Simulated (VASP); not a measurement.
# SiC in VASP: notebook, part 2 of 2

VASP 6.6.1.

**3. Single point, PBE+D3(BJ) (upper layer slid by (0/6, 0/6) of the cell)**

Input file INCAR:

```
PREC = Accurate
ENCUT = 520
EDIFF = 1E-7
ISMEAR = 0
SIGMA = 0.05
LREAL = F
LASPH = T
NELM = 100
ALGO = Normal
ISIF = 2
LWAVE = F
LCHARG = F
LDIPOL = T
IDIPOL = 3
DIPOL = 0.5 0.5 0.356
GGA = PE
IVDW = 12
NBANDS = 16
```

Input file KPOINTS:

```
Automatic mesh
0
Gamma
  9 9 1
```

Input file POSCAR:

```
SiC
1.0
    3.0912139046      0.0000000000      0.0000000000
   -1.5456069523      2.6770697699      0.0000000000
    0.0000000000      0.0000000000     17.5000000000
C Si
2 2
Direct
    0.3333333333      0.6666666667      0.2571428571
    0.3333333333      0.6666666667      0.4548571429
    0.6666666667      0.3333333333      0.2571428571
    0.0000000000      1.0000000000      0.4548571429
```

Potentials or basis: VASP PAW PBE potentials, release 64 (C, Si).

On the command line:

```console
cat potpaw_PBE.64/C/POTCAR potpaw_PBE.64/Si/POTCAR > POTCAR
mpirun -np 1 vasp_std > vasp.out
```

OUTCAR:

```text
PREC = Accurate
   ENCUT = 520
   EDIFF = 1E-7
   ISMEAR = 0
   LREAL = F
   LASPH = T
   NELM = 100
   ISIF = 2
   GGA = PE
   IVDW = 12
 IVDW          = 12

 ion  position               nearest neighbor table
   1  0.333  0.667  0.257-   3 1.78   3 1.78   3 1.78
   2  0.333  0.667  0.455-   4 1.78   4 1.78   4 1.78
   3  0.667  0.333  0.257-   1 1.78   1 1.78   1 1.78
   4  0.000  0.000  0.455-   2 1.78   2 1.78   2 1.78

  LATTYP: Found a hexagonal cell.
 ALAT       =     3.0912139046
 C/A-ratio  =     5.6612064193

  Lattice vectors:

 A1 = (   3.0912139046,   0.0000000000,   0.0000000000)
 A2 = (  -1.5456069523,   2.6770697699,   0.0000000000)
 A3 = (   0.0000000000,   0.0000000000,  17.5000000000)

Analysis of symmetry for initial positions (statically):
=====================================================================
 Subroutine PRICEL returns:
 Original cell was already a primitive cell.

 Routine SETGRP: Setting up the symmetry group for a
 hexagonal supercell.

 Subroutine GETGRP returns: Found 12 space group operations
 (whereof  6 operations were pure point group operations)
 out of a pool of 24 trial point group operations.

The static configuration has the point symmetry C_3v.
 The point group associated with its full space group is D_3d.

Analysis of symmetry for dynamics (positions and initial velocities):
=====================================================================
 Subroutine PRICEL returns:
 Original cell was already a primitive cell.

 Routine SETGRP: Setting up the symmetry group for a
 hexagonal supercell.

 Subroutine GETGRP returns: Found 12 space group operations
 (whereof  6 operations were pure point group operations)
 out of a pool of 24 trial point group operations.

The dynamic configuration has the point symmetry C_3v.
 The point group associated with its full space group is D_3d.

 Subroutine INISYM returns: Found 12 space group operations
 (whereof  6 operations are pure point group operations),
 and found     1 'primitive' translations

[... 118 lines left out ...]
  energy-cutoff  :      520.00
  volume of cell :      144.82
 maximum number of plane-waves:      3928
 NGX is ok and might be reduce to    24
   NGX = 11   NGY = 11   NGZ = 65

 dipolmoment           0.000000      0.000000      0.000141 electrons x Angstroem

 number of electron      16.0000000 magnetization

 dipolmoment           0.000000      0.000000     -0.000000 electrons x Angstroem

 Free energy of the ion-electron system (eV)
  ---------------------------------------------------
  ext. energy  EPLUGINS =         0.00000000
  ---------------------------------------------------
  free energy    TOTEN  =       -27.97202341 eV

  energy without entropy =      -27.97202341  energy(sigma->0) =      -27.97202341

 E-fermi :  -0.5910     XC(G=0):  -4.3890

 val. band max:       -0.8389654674   @ k =   0.3333   0.3333   0.0000
 cond. band min:       0.5100413669   @ k =   0.4444   0.1111   0.0000
 fundamental gap:      1.3490068343
 Fermi energy:        -0.5909730522

 k-point     1 :       0.0000    0.0000    0.0000
  band No.  band energies     occupation
      1     -15.1600      2.00000
      2     -14.8872      2.00000
      3      -5.8513      2.00000
      4      -4.2914      2.00000
      5      -2.6634      2.00000
      6      -2.6634      2.00000
[... 205 lines left out ...]
      3      -8.5869      2.00000
      4      -8.5869      2.00000
      5      -6.9823      2.00000
      6      -6.9823      2.00000
[... 8 lines left out ...]
     15       8.1005      0.00000
     16       8.1005      0.00000

------------------------ aborting loop because EDIFF is reached ----------------------------------------

 vacuum level on the upper side and lower side of the slab       (xc-potential included)        -0.060        -0.059

 Edisp (eV)   -0.70265

 E8    (eV) :    -0.2711

  FORCE on cell =-STRESS in cart. coord.  units (eV):
  Direction    XX          YY          ZZ          XY          YZ          ZX
  --------------------------------------------------------------------------------------
  -------------------------------------------------------------------------------------
  Total      -0.36133    -0.36133     0.94127     0.00000     0.00000    -0.00000
  in kB      -3.99746    -3.99746    10.41350     0.00000     0.00000    -0.00000
  external pressure =        0.81 kB  Pullay stress =        0.00 kB

 VOLUME and BASIS-vectors are now :
 -----------------------------------------------------------------------------
  energy-cutoff  :      520.00
  volume of cell :      144.82
      direct lattice vectors                 reciprocal lattice vectors
     3.091213905  0.000000000  0.000000000     0.323497510  0.186771374  0.000000000
    -1.545606952  2.677069770  0.000000000     0.000000000  0.373542749  0.000000000
     0.000000000  0.000000000 17.500000000     0.000000000  0.000000000  0.057142857

 POSITION                                       TOTAL-FORCE (eV/Angst)
 -----------------------------------------------------------------------------------
     -0.00000      1.78471      4.50000        -0.000000     -0.000000     -0.157678
     -0.00000      1.78471      7.96000         0.000000      0.000000      0.157678
      1.54561      0.89236      4.50000        -0.000000      0.000000     -0.120582
      0.00000      0.00000      7.96000         0.000000      0.000000      0.120582
 -----------------------------------------------------------------------------------
    total drift:                                0.000000     -0.000000     -0.000005

  FREE ENERGIE OF THE ION-ELECTRON SYSTEM (eV)
  ---------------------------------------------------
  free  energy   TOTEN  =       -28.6746720249 eV

  energy  without entropy=      -28.6746720249  energy(sigma->0) =      -28.67467202

 vacuum level on the upper side and lower side of the slab         3.761         3.761
```

stdout:

```text
POSCAR found type information on POSCAR C Si
 POSCAR found :  2 types and       4 ions
 scaLAPACK will be used
 LDA part: xc-table for (Slater+PW92), standard interpolation
 POSCAR, INCAR and KPOINTS ok, starting setup
 FFT: planning ... GRIDC
 FFT: planning ... GRID_SOFT
 FFT: planning ... GRID
 WAVECAR not read
 entering main loop
```

Wall time 32 s (1 thread of Intel Xeon Platinum 8488C (Sapphire Rapids), shared host); peak memory 0.27 GiB.

What came out:

```yaml
Free_energy: -28.6747 eV
Largest_force: 0.158 eV/Å
Band_gap_on_the_k_mesh: 1.35 eV, indirect (least direct gap 1.91 eV)
Dispersion_energy_per_atom: -0.176 eV
```

Forces in eV/Å, atoms in the order of the input:
```
C    0.000  0.000 -0.158
C    0.000  0.000  0.158
Si   0.000  0.000 -0.121
Si   0.000  0.000  0.121
```
